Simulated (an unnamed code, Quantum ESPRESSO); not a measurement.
# Gate doping of honeycomb SiC, 1 layer, part 3 of 7

Aim: where the induced charge goes and how the bands change when honeycomb SiC, 1 layer is doped by a gate.

Quantum ESPRESSO 7.5; plane-wave DFT, PBE, GBRV ultrasoft pseudopotentials; geometry by the unnamed code with PAW datasets.

So far. Step 3 (Self-consistent run: neutral sheet, no gate): The run needed 17 iterations to bring the estimated error under 1e-07 Ry.

## (6) Bands along a path: neutral sheet, no gate

The density is frozen and the levels are solved along a path.

Contents of g0.bands.in:

```
&control
  prefix = 'g0.bands'
  outdir = './out'
  pseudo_dir = './pseudo'
  calculation = 'bands'
  tefield = .true.
  dipfield = .true.
/
&system
  ibrav = 0
  nat = 2
  ntyp = 2
  ecutwfc = 40
  ecutrho = 200
  occupations = 'smearing'
  smearing = 'fd'
  degauss = 0.004
  edir = 3
  emaxpos = 0.251636
  eopreg = 0.01
  eamp = 0.0
  nbnd = 10
/
&electrons
  conv_thr = 1e-07
  mixing_beta = 0.4
  electron_maxstep = 120
  mixing_mode = 'local-TF'
/
ATOMIC_SPECIES
  C   12.0110  c_pbe_v1.2.uspp.F.UPF
  Si  28.0850  si_pbe_v1.uspp.F.UPF
CELL_PARAMETERS angstrom
  3.09662402706188 0.00000000000000 -0.00000000000000
  -1.54831201353094 2.68175507340486 0.00000000000000
  -0.00000000000000 0.00000000000000 22.00000000000000
ATOMIC_POSITIONS crystal
  C   0.666666666667 0.333333333333 0.500000495141
  Si  0.333333333333 0.666666666667 0.499999504859
K_POINTS crystal_b
4
  0.0000000000 0.0000000000 0.0000000000 14
  0.5000000000 0.0000000000 0.0000000000 14
  0.3333333333 0.3333333333 0.0000000000 14
  0.0000000000 0.0000000000 0.0000000000 1
```

On the command line:

```console
$ cp -r out/g0.save out/g0.bands.save
$ cp out/g0.xml out/g0.bands.xml
$ OMP_NUM_THREADS=1 mpirun -n 2 pw.x -nk 2 -in g0.bands.in > g0.bands.out
```

The program printed:

```text
[banner, memory and clock lines left out]
Program PWSCF v.7.5 starts

          URL

     Presently no symmetry can be used with electric field

     Atomic positions and unit cell read from directory:
     ./out/g0.bands.save/

     G-vector sticks info

     bravais-lattice index     =            0
     lattice parameter (alat)  =       5.8518  a.u.
     unit-cell volume          =    1232.8972 (a.u.)^3
     number of atoms/cell      =            2
     number of atomic types    =            2
     number of electrons       =         8.00
     number of Kohn-Sham states=           10
     kinetic-energy cutoff     =      40.0000  Ry
     charge density cutoff     =     200.0000  Ry
     Exchange-correlation= SLA  PW   PBE  PBE
                           (   1   4   3   4   0   0   0)

     celldm(1)=   5.851771  celldm(2)=   0.000000  celldm(3)=   0.000000
     celldm(4)=   0.000000  celldm(5)=   0.000000  celldm(6)=   0.000000

     crystal axes: (cart. coord. in units of alat)
               a(1) = (   1.000000   0.000000  -0.000000 )
               a(2) = (  -0.500000   0.866025   0.000000 )
               a(3) = (  -0.000000   0.000000   7.104511 )

     reciprocal axes: (cart. coord. in units 2 pi/alat)
               b(1) = (  1.000000  0.577350  0.000000 )
               b(2) = ( -0.000000  1.154701 -0.000000 )
               b(3) = (  0.000000  0.000000  0.140756 )

     PseudoPot. # 1 for C  read from file:
     ./pseudo/c_pbe_v1.2.uspp.F.UPF
     Pseudo is Ultrasoft + core correction, Zval =  4.0
     Generated by new atomic code, or converted to UPF format
     Using radial grid of  721 points,  4 beta functions with:
                l(1) =   0
                l(2) =   0
                l(3) =   1
                l(4) =   1
     Q(r) pseudized with  8 coefficients,  rinner =    1.100   1.100   1.100

     PseudoPot. # 2 for Si read from file:
     ./pseudo/si_pbe_v1.uspp.F.UPF
     Pseudo is Ultrasoft + core correction, Zval =  4.0
     Generated by new atomic code, or converted to UPF format
     Using radial grid of  899 points,  6 beta functions with:
                l(1) =   0
                l(2) =   0
                l(3) =   1
                l(4) =   1
                l(5) =   2
                l(6) =   2
     Q(r) pseudized with  8 coefficients,  rinner =    0.900   0.900   0.900
                                                       0.900   0.900

     atomic species   valence    mass     pseudopotential
     C                 4.00    12.01100     C ( 1.00)
     Si                4.00    28.08500     Si( 1.00)

     No symmetry found

   Cartesian axes

     site n.     atom                  positions (alat units)
         1        C      tau(   1) = (   0.5000000   0.2886751   3.5522591  )
         2        Si     tau(   2) = (  -0.0000000   0.5773503   3.5522521  )

     number of k points=    43  Fermi-Dirac smearing, width (Ry)=  0.0040
                       cart. coord. in units 2pi/alat
        k(    1) = (   0.0000000   0.0000000   0.0000000), wk =   0.0465116
        k(    2) = (   0.0357143   0.0206197   0.0000000), wk =   0.0465116
        k(    3) = (   0.0714286   0.0412393   0.0000000), wk =   0.0465116
        k(    4) = (   0.1071429   0.0618590   0.0000000), wk =   0.0465116
        k(    5) = (   0.1428571   0.0824786   0.0000000), wk =   0.0465116
        k(    6) = (   0.1785714   0.1030983   0.0000000), wk =   0.0465116
        k(    7) = (   0.2142857   0.1237179   0.0000000), wk =   0.0465116
        k(    8) = (   0.2500000   0.1443376   0.0000000), wk =   0.0465116
        k(    9) = (   0.2857143   0.1649572   0.0000000), wk =   0.0465116
        k(   10) = (   0.3214286   0.1855769   0.0000000), wk =   0.0465116
        k(   11) = (   0.3571429   0.2061965   0.0000000), wk =   0.0465116
        k(   12) = (   0.3928571   0.2268162   0.0000000), wk =   0.0465116
        k(   13) = (   0.4285714   0.2474358   0.0000000), wk =   0.0465116
        k(   14) = (   0.4642857   0.2680555   0.0000000), wk =   0.0465116
        k(   15) = (   0.5000000   0.2886751   0.0000000), wk =   0.0465116
        k(   16) = (   0.4880952   0.3092948   0.0000000), wk =   0.0465116
        k(   17) = (   0.4761905   0.3299144   0.0000000), wk =   0.0465116
        k(   18) = (   0.4642857   0.3505341   0.0000000), wk =   0.0465116
        k(   19) = (   0.4523810   0.3711537   0.0000000), wk =   0.0465116
        k(   20) = (   0.4404762   0.3917734   0.0000000), wk =   0.0465116
        k(   21) = (   0.4285714   0.4123930   0.0000000), wk =   0.0465116
        k(   22) = (   0.4166667   0.4330127   0.0000000), wk =   0.0465116
        k(   23) = (   0.4047619   0.4536324   0.0000000), wk =   0.0465116
        k(   24) = (   0.3928571   0.4742520   0.0000000), wk =   0.0465116
        k(   25) = (   0.3809524   0.4948717   0.0000000), wk =   0.0465116
        k(   26) = (   0.3690476   0.5154913   0.0000000), wk =   0.0465116
        k(   27) = (   0.3571429   0.5361110   0.0000000), wk =   0.0465116
        k(   28) = (   0.3452381   0.5567306   0.0000000), wk =   0.0465116
        k(   29) = (   0.3333333   0.5773503   0.0000000), wk =   0.0465116
        k(   30) = (   0.3095238   0.5361110   0.0000000), wk =   0.0465116
        k(   31) = (   0.2857143   0.4948717   0.0000000), wk =   0.0465116
        k(   32) = (   0.2619048   0.4536324   0.0000000), wk =   0.0465116
        k(   33) = (   0.2380952   0.4123930   0.0000000), wk =   0.0465116
        k(   34) = (   0.2142857   0.3711537   0.0000000), wk =   0.0465116
        k(   35) = (   0.1904762   0.3299144   0.0000000), wk =   0.0465116
        k(   36) = (   0.1666667   0.2886751   0.0000000), wk =   0.0465116
        k(   37) = (   0.1428571   0.2474358   0.0000000), wk =   0.0465116
        k(   38) = (   0.1190476   0.2061965   0.0000000), wk =   0.0465116
        k(   39) = (   0.0952381   0.1649572   0.0000000), wk =   0.0465116
        k(   40) = (   0.0714286   0.1237179   0.0000000), wk =   0.0465116
        k(   41) = (   0.0476190   0.0824786   0.0000000), wk =   0.0465116
        k(   42) = (   0.0238095   0.0412393   0.0000000), wk =   0.0465116
        k(   43) = (   0.0000000   0.0000000   0.0000000), wk =   0.0465116

     Dense  grid:    58861 G-vectors     FFT dimensions: (  27,  27, 192)

     Smooth grid:    42161 G-vectors     FFT dimensions: (  24,  24, 180)

     The potential is recalculated from file :
     ./out/g0.bands.save/charge-density

     negative rho (up, down):  6.544E-04 0.000E+00

     Adding external electric field

     Computed dipole along edir(3) :
        Dipole               -0.0003 Ry au,         -0.0007 Debye
        Dipole field         -0.0000 Ry au,

        Potential amp.        0.0002 Ry
        Total length         41.1582 bohr

     Starting wfcs are    8 randomized atomic wfcs +    2 random wfcs

     Band Structure Calculation
     Davidson diagonalization with overlap
     c_bands:  1 eigenvalues not converged
     c_bands:  1 eigenvalues not converged
     c_bands:  1 eigenvalues not converged
     c_bands:  1 eigenvalues not converged
     c_bands:  1 eigenvalues not converged
     c_bands:  1 eigenvalues not converged

     ethr =  1.25E-09,  avg # of iterations = 75.3

     End of band structure calculation

          k = 0.0000 0.0000 0.0000 (  5213 PWs)   bands (ev):

   -17.0568  -7.1387  -4.7163  -4.7163  -0.3127   1.2019   1.3045   2.0989
     2.1539   3.2902

          k = 0.0357 0.0206 0.0000 (  5213 PWs)   bands (ev):

   -17.0358  -7.1167  -4.8138  -4.7424  -0.2755   1.2268   1.3319   2.1311
     2.1780   3.3252

          k = 0.0714 0.0412 0.0000 (  5227 PWs)   bands (ev):

   -16.9729  -7.0508  -5.0906  -4.8175  -0.1712   1.3010   1.4136   2.2217
     2.2496   3.3999

          k = 0.1071 0.0619 0.0000 (  5212 PWs)   bands (ev):

   -16.8686  -6.9414  -5.5098  -4.9337  -0.0160   1.4232   1.5479   2.3533
     2.3662   3.3858

          k = 0.1429 0.0825 0.0000 (  5216 PWs)   bands (ev):

   -16.7234  -6.7891  -6.0306  -5.0800   0.1745   1.5898   1.7325   2.4864
     2.5216   3.2489

          k = 0.1786 0.1031 0.0000 (  5220 PWs)   bands (ev):

   -16.5383  -6.6182  -6.5951  -5.2446   0.3856   1.7906   1.9612   2.5279
     2.6969   3.2121

          k = 0.2143 0.1237 0.0000 (  5228 PWs)   bands (ev):

   -16.3150  -7.2452  -6.3608  -5.4165   0.5955   1.9893   2.1919   2.4878
     2.8347   3.3893

          k = 0.2500 0.1443 0.0000 (  5246 PWs)   bands (ev):

   -16.0555  -7.8908  -6.0888  -5.5862   0.7638   2.0379   2.2560   2.6868
     2.8948   3.6944

          k = 0.2857 0.1650 0.0000 (  5262 PWs)   bands (ev):

   -15.7632  -8.5380  -5.7827  -5.7458   0.8371   1.7298   2.3376   3.0617
     3.1047   4.0413

          k = 0.3214 0.1856 0.0000 (  5274 PWs)   bands (ev):

   -15.4434  -9.1715  -5.8895  -5.4483   0.8056   1.2131   2.5756   3.4789
     3.5059   4.4288

          k = 0.3571 0.2062 0.0000 (  5284 PWs)   bands (ev):

   -15.1046  -9.7754  -6.0124  -5.0953   0.6467   0.7175   2.9417   3.9399
     4.0065   4.8881

          k = 0.3929 0.2268 0.0000 (  5286 PWs)   bands (ev):

   -14.7621 -10.3290  -6.1111  -4.7408   0.1008   0.6201   3.3904   4.4607
     4.5599   5.3999

          k = 0.4286 0.2474 0.0000 (  5294 PWs)   bands (ev):

   -14.4442 -10.8002  -6.1833  -4.4152  -0.3717   0.5393   3.8842   5.0264
     5.1619   5.9456

          k = 0.4643 0.2681 0.0000 (  5294 PWs)   bands (ev):

   -14.2021 -11.1353  -6.2272  -4.1709  -0.7077   0.4872   4.3649   5.6089
     5.7531   6.0259

          k = 0.5000 0.2887 0.0000 (  5288 PWs)   bands (ev):

   -14.1079 -11.2607  -6.2420  -4.0770  -0.8326   0.4693   4.6239   5.7154
     6.0023   6.5268

          k = 0.4881 0.3093 0.0000 (  5292 PWs)   bands (ev):

   -14.1028 -11.2549  -6.2812  -4.0712  -0.8300   0.5166   4.6293   5.7249
     5.9896   6.5354

          k = 0.4762 0.3299 0.0000 (  5292 PWs)   bands (ev):

   -14.0877 -11.2377  -6.3949  -4.0537  -0.8225   0.6545   4.6455   5.7534
     5.9436   6.5611

          k = 0.4643 0.3505 0.0000 (  5280 PWs)   bands (ev):

   -14.0628 -11.2093  -6.5730  -4.0247  -0.8106   0.8721   4.6722   5.8012
     5.8427   6.5950

          k = 0.4524 0.3712 0.0000 (  5272 PWs)   bands (ev):

   -14.0285 -11.1702  -6.8019  -3.9849  -0.7955   1.1544   4.7089   5.6641
     5.8683   6.6393

          k = 0.4405 0.3918 0.0000 (  5264 PWs)   bands (ev):

   -13.9854 -11.1210  -7.0672  -3.9347  -0.7786   1.4850   4.7550   5.4104
     5.9551   6.6975

          k = 0.4286 0.4124 0.0000 (  5290 PWs)   bands (ev):

   -13.9344 -11.0628  -7.3553  -3.8751  -0.7620   1.8472   4.8100   5.1104
     6.0617   6.7734

          k = 0.4167 0.4330 0.0000 (  5286 PWs)   bands (ev):

   -13.8766 -10.9972  -7.6538  -3.8074  -0.7481   2.2246   4.7963   4.8733
     6.1882   6.8697

          k = 0.4048 0.4536 0.0000 (  5278 PWs)   bands (ev):

   -13.8137 -10.9262  -7.9514  -3.7335  -0.7394   2.6003   4.4922   4.9447
     6.3340   6.9865

          k = 0.3929 0.4743 0.0000 (  5270 PWs)   bands (ev):

   -13.7479 -10.8533  -8.2369  -3.6558  -0.7383   2.9563   4.2148   5.0248
     6.4970   7.1230

          k = 0.3810 0.4949 0.0000 (  5274 PWs)   bands (ev):

   -13.6820 -10.7831  -8.4984  -3.5778  -0.7464   3.2727   3.9764   5.1142
     6.6719   7.2781

          k = 0.3690 0.5155 0.0000 (  5286 PWs)   bands (ev):

   -13.6202 -10.7218  -8.7223  -3.5042  -0.7635   3.5303   3.7855   5.2118
     6.8465   7.4502

          k = 0.3571 0.5361 0.0000 (  5282 PWs)   bands (ev):

   -13.5675 -10.6766  -8.8939  -3.4414  -0.7862   3.6479   3.7144   5.3102
     6.9986   7.6367

          k = 0.3452 0.5567 0.0000 (  5274 PWs)   bands (ev):

   -13.5304 -10.6524  -9.0002  -3.3971  -0.8077   3.5661   3.8201   5.3904
     7.0985   7.8298

          k = 0.3333 0.5774 0.0000 (  5280 PWs)   bands (ev):

   -13.5163 -10.6467  -9.0351  -3.3804  -0.8174   3.5394   3.8530   5.4235
     7.1308   7.9660

          k = 0.3095 0.5361 0.0000 (  5302 PWs)   bands (ev):

   -13.5851 -10.6344  -8.9170  -3.4601  -0.7567   3.6368   3.7458   5.2677
     6.9653   7.2812

          k = 0.2857 0.4949 0.0000 (  5292 PWs)   bands (ev):

   -13.8019 -10.5184  -8.6306  -3.7027  -0.5450   3.4800   3.8956   4.8737
     6.3354   6.4426

          k = 0.2619 0.4536 0.0000 (  5284 PWs)   bands (ev):

   -14.1373 -10.2556  -8.2512  -4.0660  -0.1899   3.1169   4.2461   4.4042
     5.5767   5.6898

          k = 0.2381 0.4124 0.0000 (  5280 PWs)   bands (ev):

   -14.5360  -9.8680  -7.8189  -4.4900   0.2701   2.6969   3.9589   4.4637
     4.8562   5.1685

          k = 0.2143 0.3712 0.0000 (  5292 PWs)   bands (ev):

   -14.9525  -9.3874  -7.3584  -4.9294   0.7964   2.2507   3.5800   4.0979
     4.1994   4.9430

          k = 0.1905 0.3299 0.0000 (  5278 PWs)   bands (ev):

   -15.3581  -8.8380  -6.8892  -5.3559   1.3472   1.8042   3.2752   3.5838
     3.6206   4.4194

          k = 0.1667 0.2887 0.0000 (  5270 PWs)   bands (ev):

   -15.7356  -8.2384  -6.4299  -5.7524   1.3778   1.8463   2.9746   3.1513
     3.1942   3.9566

          k = 0.1429 0.2474 0.0000 (  5256 PWs)   bands (ev):

   -16.0746  -7.6048  -6.1084  -5.9992   0.9854   2.0907   2.5703   2.9226
     3.0118   3.5810

          k = 0.1190 0.2062 0.0000 (  5224 PWs)   bands (ev):

   -16.3686  -6.9551  -6.4170  -5.6147   0.6349   1.9542   2.1923   2.8224
     2.8696   3.3686

          k = 0.0952 0.1650 0.0000 (  5206 PWs)   bands (ev):

   -16.6134  -6.6738  -6.3127  -5.2910   0.3307   1.7119   1.8768   2.6313
     2.6592   3.3761

          k = 0.0714 0.1237 0.0000 (  5210 PWs)   bands (ev):

   -16.8062  -6.8760  -5.7112  -5.0375   0.0751   1.4955   1.6288   2.4343
     2.4406   3.4716

          k = 0.0476 0.0825 0.0000 (  5235 PWs)   bands (ev):

   -16.9450  -7.0216  -5.1998  -4.8579  -0.1271   1.3338   1.4497   2.2612
     2.2810   3.4393

          k = 0.0238 0.0412 0.0000 (  5219 PWs)   bands (ev):

   -17.0288  -7.1094  -4.8451  -4.7515  -0.2634   1.2350   1.3410   2.1416
     2.1860   3.3363

          k = 0.0000 0.0000 0.0000 (  5213 PWs)   bands (ev):

   -17.0568  -7.1387  -4.7163  -4.7163  -0.3127   1.2019   1.3045   2.0989
     2.1539   3.2902

     XML data file, pseudopotentials, collected wavefunctions

```

Read from the output:

| Quantity | Value |
| --- | --- |
| valence top, on the run's zero | -3.380 eV |
| conduction bottom, on the run's zero | -0.8326 eV |

Band numbers count within the set of bands kept for display. The electronic bands at the labelled points (eV, zero at the highest filled level of the SCF mesh; v1 is the highest filled band, c1 the lowest empty one):

```tsv
point	v3	v2	v1	c1	c2	c3	c4
Γ	-3.76	-1.34	-1.34	3.07	4.58	4.69	5.48
halfway	-4.51	-2.71	-2.21	4.14	5.42	5.64	6.07
M	-7.88	-2.86	-0.70	2.55	3.85	8.01	9.10
halfway	-7.62	-4.27	-0.43	2.63	5.61	8.18	8.25
K	-7.27	-5.65	0.00	2.56	6.92	7.23	8.80
halfway	-4.86	-3.05	-2.37	4.76	5.23	6.36	6.53
Γ	-3.76	-1.34	-1.34	3.07	4.58	4.69	5.48
```

The electronic bands as a text plot (rows in eV, shown from -7.9 to 6.6 only):

```
    6.3 |       +++++  +             +        +++   +++++++
    5.7 |++++++++++++++            ++            ++   +++  ++++++
    5.1 |  ++++++++ +            ++                +++  ++++++
    4.5 |++++       +++         +                  +++++     ++++
    3.9 |       ++++   +++++++++               ++++     +++
    3.3 |+++++++        +++                   +            ++++++
    2.7 |                  +++++++++++++++++++
    2.1 |
    1.5 |
    0.9 |
    0.3 |                               **
   -0.3 |                       ********  ****
   -0.9 |                 ******              ***
   -1.5 |*******       ***                       **        ******
   -2.2 |    *  *******                            ***  *****
   -2.8 |     ** *** ***********                    *******
   -3.4 |    ****               *                  *    ******
   -4.0 |****    **              **              **   **      ***
   -4.6 |          *               ***         **   **
   -5.2 |           *                 *     ***    *
   -5.8 |            **                *****     **
   -6.4 |              *                       **
   -7.0 |               **              *******
   -7.6 |                 **************
         Γ                   M           K                      Γ
```

Along this path the valence top lies at K and the conduction bottom at M.

[end of part 3 of 7]

[Logs are printed without paths, hosts, clocks, repeated set-up lines and the standing remarks that a program may print on its own settings, such as how far it seeks lower states.]

[Hosts, paths, dates, database ids (printed as entryN), source tags and the programs' standing remarks are cut or masked in the printed files.]

[Maps of the electrostatic potential energy from the unnamed code leave out the sawtooth potential of an applied field or a dipole correction, so their vacuum need not be flat; planar profiles and work functions include it.]
